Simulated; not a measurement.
Rocksalt CsH at its r2SCAN geometry, run in a plane-wave code at 4 levels of theory. No magnetic order and no zero-point or thermal motion.

The PBE+SOC input:
```yaml
crystal:
  lattice:
    - [0.0, 3.1892703944, 3.1892703944]
    - [3.1892703944, 0.0, 3.1892703944]
    - [3.1892703944, 3.1892703944, 0.0]
  atoms:
    - { symbol: Cs, position: [0.0, 0.0, 0.0] }
    - { symbol: H, position: [0.5, 0.5, 0.5] }
kpoints:
  mp_grid: { grid: [8, 8, 8] }
  band_path:
    path:
      - [0.0, 0.0, 0.0]
      - [0.5, 0.0, 0.5]
      - [0.625, 0.25, 0.625]
      - [0.375, 0.375, 0.75]
      - [0.5, 0.5, 0.5]
      - [0.5, 0.25, 0.75]
      - [0.0, 0.0, 0.5]
    npoints: 1
hamiltonian:
  xc: pbe
scf:
  occupations: { method: fixed }
  n_extra_bands: 8
magnetization:
  noncollinear: true
  spin_orbit: true
output:
  forces: true
  stress: true
  eigenvalues: true
  write_density: true
  write_potential: true
  elf: true
  volumetric_format: npy
```

Main results, then, where recorded, the levels near the gap in eV from the Fermi energy (columns number the bands from 0), one row a point of the path (Γ, X, U, K, L, W, L):
```
Crystal: 2 atoms, lattice volume = 64.879 Å³
Symmetry: 48 space group operations + 48 with time reversal
Magnetic group: BNS 225.117 (UNI 1619)
```
```
Basis set: ecut = 420 eV, 1243 PW (Γ)
Bands: 18, of which v1, the nominal top of the filled ones, is band 10 counted from 1 (9 counted from 0)
k-points: 29 of 512
Free energy (F): -5691.210615 eV
Fermi energy:    3.272042 eV
--- Stress (GPa, compression-positive) ---
        0.244613       0.000000       0.000000
        0.000000       0.244613       0.000000
        0.000000       0.000000       0.244613
  P = ⅓ Tr σ = 0.2446 GPa (2.446 kbar)
```
```tsv
band_0	band_1	band_2	band_3	band_4	band_5	band_6	band_7	band_8	band_9	band_10	band_11	band_12	band_13	band_14	band_15
-21.383	-21.383	-9.055	-9.055	-7.353	-7.353	-7.353	-7.353	-1.688	-1.688	5.221	5.221	5.221	5.221	5.282	5.282
-21.282	-21.282	-9.412	-9.412	-7.943	-7.943	-7.648	-7.648	-1.136	-1.136	3.213	3.213	5.668	5.668	7.990	7.990
-21.284	-21.284	-9.404	-9.404	-7.939	-7.939	-7.686	-7.686	-0.752	-0.752	3.499	3.499	4.896	4.896	6.275	6.275
-21.284	-21.284	-9.404	-9.404	-7.939	-7.939	-7.686	-7.686	-0.752	-0.752	3.499	3.499	4.896	4.896	6.275	6.275
-21.306	-21.306	-9.393	-9.393	-7.929	-7.929	-7.453	-7.453	0.000	0.000	2.331	2.331	4.768	4.768	4.827	4.827
-21.281	-21.281	-9.404	-9.404	-7.898	-7.898	-7.762	-7.762	-0.714	-0.714	4.173	4.173	4.304	4.304	5.225	5.225
-21.306	-21.306	-9.393	-9.393	-7.929	-7.929	-7.453	-7.453	0.000	0.000	2.331	2.331	4.768	4.768	4.827	4.827
```

With PBE+SOC the gap is 2.33 eV and direct, at L.

Problem. Another run on the same cell gave
```
Basis set: ecut = 500 eV, 1639 PW (Γ)
Bands: 9, of which v1, the nominal top of the filled ones, is band 5 counted from 1 (4 counted from 0)
k-points: 29 of 512
Free energy (F): -5702.390692 eV
Fermi energy:    3.047513 eV
--- Stress (GPa, compression-positive) ---
        0.002831       0.000000       0.000000
        0.000000       0.002831       0.000000
        0.000000       0.000000       0.002831
  P = ⅓ Tr σ = 0.0028 GPa (0.028 kbar)
```
```tsv
band_0	band_1	band_2	band_3	band_4	band_5	band_6	band_7
-22.047	-8.149	-8.149	-8.149	-1.633	5.704	5.704	5.704
-21.941	-8.854	-8.417	-8.417	-1.132	3.518	6.065	8.655
-21.943	-8.737	-8.619	-8.358	-0.750	3.832	5.252	6.815
-21.943	-8.737	-8.619	-8.358	-0.750	3.832	5.252	6.815
-21.967	-8.983	-8.241	-8.241	0.000	2.682	5.267	5.267
-21.941	-8.644	-8.644	-8.462	-0.715	4.573	4.573	5.767
-21.967	-8.983	-8.241	-8.241	0.000	2.682	5.267	5.267
```
Which level of theory and mesh gave it?

Solution. It is r2SCAN, on 8×8×8; the blocks that differ from the first input, but for the band path:
```yaml
hamiltonian:
  xc: r2scan
scf:
  occupations: { method: fixed }
  n_extra_bands: 4
```
(magnetization left out)
r2SCAN gives a direct gap of 2.68 eV at L. The mean stress is close to zero (0.00 GPa).

HSE06+SOC. Against the first input these blocks differ (the band path and keys that only write files left aside):
```yaml
kpoints:
  mp_grid: { grid: [4, 4, 4] }
hamiltonian:
  xc: hse06
output:
  eigenvalues: true
```

```
Basis set: ecut = 420 eV, 1243 PW (Γ)
Bands: 18, of which v1, the nominal top of the filled ones, is band 10 counted from 1 (9 counted from 0)
k-points: 8 of 64
Exchange kernel: α = 0.2500, screened, ω = 0.2079 Å⁻¹, Wigner–Seitz truncation, v(0) = 1039.1430 eV·Å³, q-mesh 4×4×4
hybrid outer 1: dexx = +1.254e-3 eV, tail = 4.15e-6 eV
hybrid outer 2: dexx = +6.500e-8 eV, tail = 3.57e-8 eV, Δε = 1.14e-3 eV
Free energy (F): -5690.261597 eV
Fermi energy:    2.611303 eV
```
```tsv
band_0	band_1	band_2	band_3	band_4	band_5	band_6	band_7	band_8	band_9	band_10	band_11	band_12	band_13	band_14	band_15
-22.831	-22.831	-9.529	-9.529	-7.764	-7.764	-7.764	-7.764	-1.765	-1.765	6.342	6.342	6.342	6.342	6.390	6.390
-22.717	-22.717	-9.902	-9.902	-8.379	-8.379	-8.073	-8.073	-1.210	-1.210	4.205	4.205	6.645	6.645	9.206	9.206
-22.719	-22.719	-9.897	-9.897	-8.381	-8.381	-8.115	-8.115	-0.796	-0.796	4.483	4.483	5.895	5.895	7.399	7.399
-22.719	-22.719	-9.897	-9.897	-8.381	-8.381	-8.115	-8.115	-0.796	-0.796	4.483	4.483	5.895	5.895	7.399	7.399
-22.744	-22.744	-9.900	-9.900	-8.383	-8.383	-7.870	-7.870	0.000	0.000	3.258	3.258	5.840	5.840	5.884	5.884
-22.716	-22.716	-9.896	-9.896	-8.332	-8.332	-8.202	-8.202	-0.760	-0.760	5.170	5.170	5.311	5.311	6.289	6.289
-22.744	-22.744	-9.900	-9.900	-8.383	-8.383	-7.870	-7.870	0.000	0.000	3.258	3.258	5.840	5.840	5.884	5.884
```

HSE06+SOC gives a direct gap of 3.26 eV at L.

PBE0. Against the first input these blocks differ (the band path and keys that only write files left aside):
```yaml
kpoints:
  mp_grid: { grid: [6, 6, 6] }
hamiltonian:
  xc: pbe0
scf:
  occupations: { method: fixed }
  n_extra_bands: 4
```
(magnetization left out)

```
Basis set: ecut = 420 eV, 1243 PW (Γ)
Bands: 9, of which v1, the nominal top of the filled ones, is band 5 counted from 1 (4 counted from 0)
k-points: 16 of 216
hybrid outer 1: dexx = +2.214e-3 eV, tail = 3.79e-6 eV
hybrid outer 2: dexx = +1.266e-7 eV, tail = 1.93e-8 eV, Δε = 5.51e-4 eV
Free energy (F): -5690.988594 eV
Fermi energy:    2.234145 eV
--- Stress (GPa, compression-positive) ---
        0.103752       0.000000       0.000000
        0.000000       0.103752       0.000000
        0.000000       0.000000       0.103752
  P = ⅓ Tr σ = 0.1038 GPa (1.038 kbar)
```
```tsv
band_0	band_1	band_2	band_3	band_4	band_5	band_6	band_7
-22.890	-8.330	-8.330	-8.330	-1.818	7.104	7.104	7.104
-22.776	-9.074	-8.615	-8.615	-1.245	4.934	7.400	10.048
-22.778	-8.951	-8.839	-8.552	-0.820	5.216	6.636	8.143
-22.778	-8.951	-8.839	-8.552	-0.820	5.216	6.636	8.143
-22.803	-9.241	-8.427	-8.427	0.000	3.971	6.600	6.600
-22.776	-8.853	-8.853	-8.674	-0.783	5.978	5.978	7.021
-22.803	-9.241	-8.427	-8.427	0.000	3.971	6.600	6.600
```

PBE0 gives a direct gap of 3.97 eV at L. The mean stress, +0.1 GPa, is small, and the program warns that its thresholds are loose for a hybrid's stress.

Small level splittings and stresses of the hybrids carry the error of their coarser meshes.

Totals of different functionals, or with and without spin-orbit coupling, can't be compared.

Only the levels marked +SOC include spin-orbit coupling.

The meshes of the hybrids are coarse, so their gaps aren't converged to the digits shown.

Time and hardware: 7 timed runs behind this (inputs of 2 atoms) took 2.4 s to 2.6 min of wall time each (median 10 s), on 2 threads (processor not recorded). Among them: PBE band structure, 2.4 s; r2SCAN single point, 4.9 s; PBE relaxation, 7.9 s; r2SCAN relaxation, 10 s; PBE0 single point, 1.8 min. Launch command: `dft run input.yaml --threads 2 --pin off --max-ram 2211MiB --backend cpu --events-out ev --progress --plain --runs-dir out`. The times give a sense of scale, and aren't a controlled comparison. The program was a development build.
